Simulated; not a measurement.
Computed with DFT PBE, scalar-relativistic, plane waves, PAW. All cells share a 420 eV cutoff and Γ-centred k meshes spaced at most about 0.3 Å⁻¹ (about 0.25 or finer for metals, 2π included). No spin polarisation in the final relaxations.

These are static total energies at zero pressure. All come from trial cells, and lower structures may exist.

Task: Order these relaxed structures of MoP by energy, lowest first, with the energy over the lowest of them.
A.

```cif
data_structure
_symmetry_space_group_name_H-M 'Cmmm'
_symmetry_Int_Tables_number 65
_cell_length_a 3.1525
_cell_length_b 4.9612
_cell_length_c 3.7306
_cell_angle_alpha 90.000
_cell_angle_beta 90.000
_cell_angle_gamma 90.000
_cell_volume 58.35
loop_
_atom_site_label
_atom_site_type_symbol
_atom_site_symmetry_multiplicity
_atom_site_Wyckoff_symbol
_atom_site_fract_x
_atom_site_fract_y
_atom_site_fract_z
_atom_site_occupancy
Mo1 Mo 2 c 0.50000 0.00000 0.50000 1
P1 P 2 a 0.00000 0.00000 0.00000 1
```

B.

```cif
data_structure
_symmetry_space_group_name_H-M 'Fm-3m'
_symmetry_Int_Tables_number 225
_cell_length_a 4.9515
_cell_length_b 4.9515
_cell_length_c 4.9515
_cell_angle_alpha 90.000
_cell_angle_beta 90.000
_cell_angle_gamma 90.000
_cell_volume 121.40
loop_
_atom_site_label
_atom_site_type_symbol
_atom_site_symmetry_multiplicity
_atom_site_Wyckoff_symbol
_atom_site_fract_x
_atom_site_fract_y
_atom_site_fract_z
_atom_site_occupancy
Mo1 Mo 4 b 0.50000 0.00000 0.00000 1
P1 P 4 a 0.00000 0.00000 0.00000 1
```

C.

```cif
data_structure
_symmetry_space_group_name_H-M 'P4/mmm'
_symmetry_Int_Tables_number 123
_cell_length_a 3.5188
_cell_length_b 3.5188
_cell_length_c 2.5414
_cell_angle_alpha 90.000
_cell_angle_beta 90.000
_cell_angle_gamma 90.000
_cell_volume 31.47
loop_
_atom_site_label
_atom_site_type_symbol
_atom_site_symmetry_multiplicity
_atom_site_Wyckoff_symbol
_atom_site_fract_x
_atom_site_fract_y
_atom_site_fract_z
_atom_site_occupancy
Mo1 Mo 1 d 0.50000 0.50000 0.50000 1
P1 P 1 b 0.00000 0.00000 0.50000 1
```

Result: B (0 meV/atom), A (66 meV/atom), C (316 meV/atom). Forms: B rock salt type, Fm-3m; A Mo and P ordered on bcc sites, Cmmm; C P4/mmm. Counting P atoms around Mo (those within 1.25 times the shortest such distance or 1.15 times the sum of covalent radii): B has Mo 6; A has Mo 4; C has Mo 4.

A magnetic state wasn't ruled out in cells without spin, among them Fm-3m, Cmmm, P4/mmm. Cells relaxed within their symmetry can be saddle points. The part of the Crystallography Open Database at hand lists MoP in space group No. 187, which no cell shown has. Some structure types and database cells were kept out of the candidates from the start, so a known form may be missing.

Time and hardware: 3 of the runs behind this (PBE cell relaxation; inputs of 2 atoms) needed 11 to 61 s of wall time each, on one thread of Intel Xeon 6975P-C (Granite Rapids). Launch command: `dft run input.yaml --threads 1 --pin off --max-ram 2048MiB --backend cpu --events-out ev --progress --plain --runs-dir out`. The hosts were shared, and the program was a development build.
